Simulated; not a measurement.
## ZnBr2 (3R-MoS2 type): G0W0 against its settings

ZnBr2 built on the 3R-MoS2 prototype, relaxed with r2SCAN+rVV10; one-shot G0W0 without spin-orbit coupling. Values at 0 K without nuclear motion; spin polarisation is off, and the phase may be a hypothetical one.

```yaml
crystal:
  lattice:
    - [1.81405, 1.04734, 6.54745]
    - [-1.81405, 1.04734, 6.54745]
    - [0.00000, -2.09468, 6.54745]
  atoms:
    - { symbol: Zn, position: [0.00000, 0.00000, 0.00000] }
    - { symbol: Br, position: [0.41644, 0.41644, 0.41644] }
    - { symbol: Br, position: [0.25023, 0.25023, 0.25023] }
```

Gaps are read over the mesh points alone. G0W0 here is at a finite number of bands, screening cutoff and k mesh, not at the basis limit.

| start | potentials | frequency model | mesh | empty bands | screening cutoff (eV) | Kohn-Sham gap (eV) | G0W0 gap (eV) | rough cost |
| --- | --- | --- | --- | --- | --- | --- | --- | --- |
| PBE | PAW | contour deformation | 4×4×4 | 121 | 80 | 2.30 | 3.73 | 120 core-seconds |
| PBE | PAW | contour deformation | 4×4×4 | 280 | 140 | 2.30 | 3.79 | 9 core-minutes |
| PBE | PAW | contour deformation | 4×4×4 | 515 | 210 | 2.30 | 3.81 | 40 core-minutes |
| HSE06 | PAW | contour deformation | 4×4×4 | 280 | 140 | 3.48 | 4.42 | 13 core-minutes |
| LDA | PAW | contour deformation | 4×4×4 | 280 | 140 | 2.02 | 3.65 | 8 core-minutes |
| r2SCAN | PAW | contour deformation | 4×4×4 | 280 | 140 | 2.89 | 4.13 | 11 core-minutes |
| PBE | PAW | Godby-Needs pole | 4×4×4 | 280 | 140 | 2.30 | 3.82 | 9 core-minutes |
| PBE | PAW | contour deformation | 6×6×6 | 121 | 80 | 2.31 | 3.74 | 16 core-minutes |
| PBE | norm-conserving | contour deformation | 4×4×4 | 280 | 140 | 2.30 | 3.75 | 24 core-minutes |

Over the mesh points the PBE gap of 2.30 eV becomes a quasiparticle gap of 3.81 eV (T to Γ), a change of +1.51 eV. Renormalisation factors Z lie between 0.75 and 0.81.

Raising bands and cutoff together moves the gap by +0.06 eV (80 to 140 eV), then +0.02 eV (140 to 210 eV); the last step is small, which bounds nothing strictly. Starting from HSE06 (3.48 eV against PBE's 2.30 eV) gives 4.42 eV, +0.63 eV from G0W0@PBE at the same screening cutoff. Starting from LDA (2.02 eV against PBE's 2.30 eV) gives 3.65 eV, -0.14 eV from G0W0@PBE at the same screening cutoff. Starting from r2SCAN (2.89 eV against PBE's 2.30 eV) gives 4.13 eV, +0.34 eV from G0W0@PBE at the same screening cutoff. The Godby-Needs plasmon pole differs from contour deformation by +0.03 eV. A 6×6×6 mesh in place of 4×4×4 changes the opening over PBE by 0.00 eV (the gap on the mesh by +0.01 eV). Norm-conserving potentials (wave cutoff 1143 eV against 420 eV) shift the quasiparticle gap by -0.04 eV and the PBE gap by 0.00 eV. r2SCAN runs take a wave cutoff of 500 eV.

With a shallow d shell on the cation, G0W0 converges slowly in bands and cutoff, so these values are in doubt.

Hardware for the timed runs behind this: 2 threads of Arm Neoverse V1. The hosts were shared, and the program was a development build.
